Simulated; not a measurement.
## SiO: before and after

Level of theory: DFT PBE, scalar-relativistic, plane waves, PAW. All cells share a 420 eV cutoff and Γ-centred k meshes spaced at most 0.3 Å⁻¹ (0.19 for metals, 2π included).

The start was the FeSi (B20) type (P2_13, No. 198), relaxed within its symmetry. A cell of 8 atoms (1 times the primitive one) was then disturbed at random, relaxed without symmetry and relaxed once more on a fine mesh.

Before:

Space group P2_13 (No. 198). a = 4.783 Å, b = 4.783 Å, c = 4.783 Å, α = 90.00°, β = 90.00°, γ = 90.00°
| atom | site | symmetry | x | y | z |
| --- | --- | --- | --- | --- | --- |
| Si | 4a | .3. | 0.0305 | 0.0305 | 0.0305 |
| O | 4a | .3. | 0.8333 | 0.8333 | 0.8333 |

After:

```
Si O
1.0
     4.64056    0.00000    0.00000
    -0.19696    4.96505    0.00000
    -1.39950   -0.91871    4.95289
Si O
4 4
Direct
  0.82844 0.09617 0.12624
  0.15421 0.58387 0.38364
  0.32253 0.06371 0.42751
  0.59866 0.48350 0.97880
  0.74204 0.77760 0.93102
  0.35632 0.38574 0.64081
  0.64886 0.07560 0.36217
  0.34894 0.53381 0.14982
```

Question: Is this a distortion of the same structure or a reconstruction, and what lowers the energy?

Answer: A reconstruction, from P2_13 (No. 198) to P1 (No. 1). Each O has on average 2.2 Si contacts in place of 1, longer on average (1.63 → 1.72 Å); Si–Si bonds form, at 2.38 Å.

Question: What does it gain?

Answer: 691 meV/atom, with the volume going from 13.68 to 14.26 Å³/atom. Against the elements the energy goes from -0.86 to -1.55 eV/atom.

Cost: 4 runs of about 3.8 core-minutes in all, on Intel Xeon 6975P-C (Granite Rapids) (shared hosts).